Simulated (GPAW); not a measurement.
# GaF in GPAW: convergence with bands over the usual count

Input of the first run (bands over the usual count 0.72); the others differ in this setting and in those tied to it:

File run.py:

```python
from ase import Atoms
from ase.dft.bandgap import bandgap
from ase.io import write
from ase.units import GPa
from gpaw import GPAW, PW

atoms = Atoms(['Ga', 'F'],
              cell=[[2.8876551, 0.0, 0.0],
                    [0.0, 2.8876551, 0.0],
                    [0.0, 0.0, 3.9161309]],
              scaled_positions=[[0.0, 0.0, 0.0],
                                [0.5, 0.5, 0.5]],
              pbc=True)

calc = GPAW(mode=PW(800),
            xc='LDA',
            kpts={'size': (7, 7, 5), 'gamma': True},
            occupations={'name': 'fermi-dirac', 'width': 0.05},
            nbands=9,
            convergence={'density': 1e-05, 'energy': 1e-05},
            maxiter=100,
            txt='gpaw.txt')
atoms.calc = calc
energy = atoms.get_potential_energy()
forces = atoms.get_forces()
stress = atoms.get_stress()
calc.write('gs.gpw')
write('result.traj', atoms)
print(f'Energy: {energy:.6f} eV')
print('Forces (eV/A):')
print(forces.round(4))
print('Stress (GPa):', (stress / GPa).round(3))
print('Fermi level:', round(calc.get_fermi_level(), 4), 'eV')
print(f'Gap: {bandgap(calc)[0]:.4f} eV, direct: {bandgap(calc, direct=True)[0]:.4f} eV')
```

Potentials or basis: the program's PAW data sets (release 1.2.1) made for this functional, pw.

The run is started by

```sh
$ OMP_NUM_THREADS=1 python run.py
```

The cell was built by a generator and needn't be a form met in nature.

Hardware: 1 thread of Arm Neoverse V2, on a shared host.

```
bands over the usual count  energy less the tightest run, at zero smearing (meV/atom)  SCF cycles  CPU time (s)  peak memory (GiB)
                      0.72                                                       0.00          10           6.8               0.14
                       0.8                                                       0.00          10           7.3               0.15
                       0.9                                                       0.00          10             8               0.15
                         1                                                       0.00          10           8.7               0.15
                       1.3                                                       0.00          10            11               0.15
                       1.7                                                       0.00          10            14               0.16
                       2.5                                                       0.00          10            21               0.16
```

Against the tightest run, the energy stays within 1 meV/atom from 0.72 on. The tightest run that finished is the yardstick and may itself not be fully converged.

Caveat, for the tightest run too: an odd mesh through Γ misses points on the zone boundary, where band edges often lie.
